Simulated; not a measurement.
**ZrAu2: a single-point run**

The task is a single-point run on ZrAu2. The structure is shown as the input types it.

Program: an electronic-structure code. Level of theory: DFT, PBE, PAW with the program's default frozen-core files, scalar-relativistic. These are calculated values, not measurements.

### 1 The system as given

Symmetry: I4/mmm, No. 139, tetragonal system. The conventional cell has a = 3.596 Å, b = 3.596 Å, c = 8.851 Å, α = 90.00°, β = 90.00°, γ = 90.00°. Zr (site symmetry 4/mmm) is surrounded by 10 Au at 2.94 to 2.95 Å. Around Au (site symmetry 4mm) lie 5 Au at 2.93 to 2.97 Å and 5 Zr at 2.94 to 2.95 Å.

Structure file:

```cif
data_structure
_symmetry_space_group_name_H-M 'I4/mmm'
_symmetry_Int_Tables_number 139
_cell_length_a 3.5955
_cell_length_b 3.5955
_cell_length_c 8.8514
_cell_angle_alpha 90.000
_cell_angle_beta 90.000
_cell_angle_gamma 90.000
_cell_volume 114.43
loop_
_atom_site_label
_atom_site_type_symbol
_atom_site_symmetry_multiplicity
_atom_site_Wyckoff_symbol
_atom_site_fract_x
_atom_site_fract_y
_atom_site_fract_z
_atom_site_occupancy
Zr1 Zr 2 a 0.00000 0.00000 0.00000 1
Au1 Au 4 e 0.50000 0.50000 0.16795 1
```

### 2 The calculation

Input file input.yaml:

```yaml
crystal:
  lattice:
    - [-1.7977694755, 1.7977694755, 4.4257139192]
    - [1.7977694755, -1.7977694755, 4.4257139192]
    - [1.7977694755, 1.7977694755, -4.4257139192]
  atoms:
    - { symbol: Zr, position: [0.0, 0.0, 0.0] }
    - { symbol: Au, position: [0.6679470469, 0.6679470469, 0.0] }
    - { symbol: Au, position: [0.3320529531, 0.3320529531, 0.0] }
kpoints:
  mp_grid: { grid: [14, 14, 14] }
scf:
  occupations: { method: fermi_dirac, width: 0.05 }
  max_iter: 75
hamiltonian:
  xc: pbe
  pseudopotentials: { kind: paw }
output:
  forces: true
  stress: true
  eigenvalues: true
  populations: true
basis:
  ecutwfc: "50 eV"
```

The run is started by

```
$ dft run input.yaml --threads 1 --pin off --max-ram 3072MiB --backend cpu --events-out ev --progress --plain --runs-dir out
```

Q: Will this input give a usable result? If not, why, and what should change?

This run ends as converged, with warnings (cutoff below recommended). It gives a pressure of -4513 GPa and a largest force of 2.8 eV/Å, which is large.

Look at the input: basis.ecutwfc is 50 eV. The basis cutoff is far too low: the plane waves can't represent the orbitals near the cores. The potentials' recommended cutoff is 420 eV.

Run again and compare: delete basis.ecutwfc (the default then holds).

Of two timed runs behind this (inputs of 3 atoms), the shorter needed 4.5 s of wall time and the longer 17 s, on one thread of Intel Xeon Platinum 8223CL (Skylake/Cascade Lake). The hosts were shared with other jobs. The program was a development build.
